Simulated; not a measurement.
The calculation used DFT PBE, scalar-relativistic, plane waves, PAW. Settings: cutoff 420 eV, Γ-centred meshes spaced at most about 0.3 Å⁻¹, and about 0.25 Å⁻¹ or finer for metals (2π included), Gaussian smearing. No spin polarisation.

Each guess is relaxed in cell and atoms at zero pressure, on a coarse mesh first where it starts far from rest and then on a converged one. The steps can't lower the symmetry of the start, but it can rise. Energies are static (0 K, no zero-point motion).

Two unrelaxed guesses for Ga₂TeAs₂:

A.

Space group P6mm (No. 183). a = 5.087 Å, b = 5.087 Å, c = 5.592 Å, α = 90.00°, β = 90.00°, γ = 120.00°
```csv
atom,site,symmetry,x,y,z
Ga,2b,3m.,0.3333,0.6667,0.6820
Te,1a,6mm,0.0000,0.0000,0.1488
As,2b,3m.,0.3333,0.6667,0.1072
```

B.

Space group Cmmm (No. 65). a = 7.251 Å, b = 7.879 Å, c = 5.054 Å, α = 90.00°, β = 90.00°, γ = 90.00°
```tsv
atom	site	symmetry	x	y	z
Ga	4i	m2m	0.5000	0.6766	0.0000
Te	2c	mmm	0.5000	0.0000	0.5000
As	2b	mmm	0.5000	0.0000	0.0000
As	2d	mmm	0.0000	0.0000	0.5000
```

Task: Where do they end, and which end is lower?

Result: A ends lower, by 58 meV/atom. A: P6mm at 25.1 Å³/atom → P6mm at 23.6 Å³/atom; B: Cmmm at 28.9 Å³/atom → Cmmm at 24.7 Å³/atom. Counting As or Te atoms around Ga (for each partner element, those within 1.25 times its shortest distance or 1.15 times the sum of covalent radii, where it is the nearest in units of that sum or under 1.3; a plus sign parts groups by distance over the sum of covalent radii), the end of A has Ga 5 and the end of B has Ga 1+4. End of A. Conventional cell: a = 4.930 Å, c = 5.602 Å. Around Ga lie 1 As at 2.60 Å, 3 Ga at 2.85 Å, 3 Te at 2.95 Å and 1 As at 3.00 Å; Te has 6 Ga at 2.95 Å; As is surrounded by 1 Ga at 2.60 Å, 3 As at 2.85 Å and 1 Ga at 3.00 Å. End of B. Conventional cell: a = 5.623 Å, b = 7.951 Å, c = 5.517 Å. Ga is surrounded by 1 Ga at 2.58 Å, 1 As at 2.68 Å, 4 As at 3.05–3.09 Å and 2 Ga at 3.14 Å; Te is surrounded by 4 As at 2.76–2.81 Å; As on its first site has 2 Ga at 2.68 Å, 2 Te at 2.76 Å and 4 Ga at 3.09 Å; 1 more site not described.

Ends held by symmetry can be saddle points. Neither end is the lowest form computed: that has space group Cmmm (No. 65) and lies 46 meV/atom below the better end. Even the lowest of the cells shown lies +0.14 eV/atom against the elements. Spin–orbit coupling, which can matter for Te, is left out. Some candidate types were left out of the draw beforehand, so a known form may be missing.
